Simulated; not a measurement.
## WC-type LuAs

Level of theory: DFT, PBE, scalar-relativistic, no spin polarisation; plane waves to 420 eV with PAW datasets, 10×10×10 k-mesh, Gaussian smearing of 0.05 eV. The datasets are the program's generated set soft_2.

```
Lu As
1.0
     3.93566    0.00000    0.00000
    -1.96783    3.40838    0.00000
     0.00000    0.00000    3.58531
Lu As
1 1
Cartesian
  0.0000 0.0000 0.0000
  1.9678 1.1361 1.7927
```

This is a trial structure: such lanthanide and actinide compounds mostly take the rock-salt structure.

The run above is the reference. The same cell was run again with other input settings; several of them aren't fit for production, so the rows show the settings' effect and aren't properties of the material.

```tsv
keys changed	outcome	ΔE (meV/atom)	P (GPa)	gap on the mesh (eV)	cell moment (μB)	largest force component (eV/Å)	SCF iterations	rough core-seconds	new warnings
none (reference)	converged	0.0	0.0	metal	–	0.000	–	–	–
scf.mixing.preconditioner: "ldos"; hamiltonian.dispersion: "d3bj"; hamiltonian.xc: "pbe" → "r2scan"	converged	–	-2.3	metal	–	0.000	8	17	cutoff below recommended; dispersion damping borrowed
basis.ecutwfc: 420 → "29.4 Ry"; crystal.symmetry: {"detect": false}	converged	0.5	0.0	metal	–	0.000	8	50	cutoff below recommended
scf.mixing.algorithm: "broyden"; scf.mixing.beta: 0.9; hamiltonian.xc: "pbe" → "rpbe"	converged	–	2.2	metal	–	0.000	10	17	–
scf.initial_density.chi_scale: 0.0	converged	0.0	0.0	metal	–	0.000	10	11	–
crystal.symmetry: {"detect": false}	converged	0.0	0.0	metal	–	0.000	8	50	–
```

These changes also left energy (to 0.1 meV/atom), pressure, gap, moment and forces as in the reference: accuracy: "low".

ΔE is the energy with the smearing extrapolated to zero. It is left out where the change alters the Hamiltonian or the spin treatment. The varied runs start from atomic densities (corrected by the program's trained start where that serves), with the default search for lower states unless a row changes it.

Task: What happens with these changes: basis.ecutwfc: 420 → "58.8 Ry"?

Result: outcome converged, ΔE (meV/atom) -1.0, P (GPa) 0.0, gap on the mesh (eV) metal, largest force component (eV/Å) 0.000, SCF iterations 8, rough core-seconds 20.

Changing scf.initial_density.chi_scale only steers the path to self-consistency, so the energy stays within 0.5 meV/atom.

The pair part of a dispersion correction pulls inward (a three-body part mostly pushes out), and in metals and ionic crystals with large ions it often overbinds.

2 further runs (cut off, refused for memory, with changed atoms or starts, or in doubt) are left out.

Of the reference: Scalar-relativistic only: spin–orbit splittings of the heavy atoms' levels are missing.

Hardware for the timed runs behind this: 2 threads of Arm Neoverse V2. The hosts were shared, and the program was a development build.
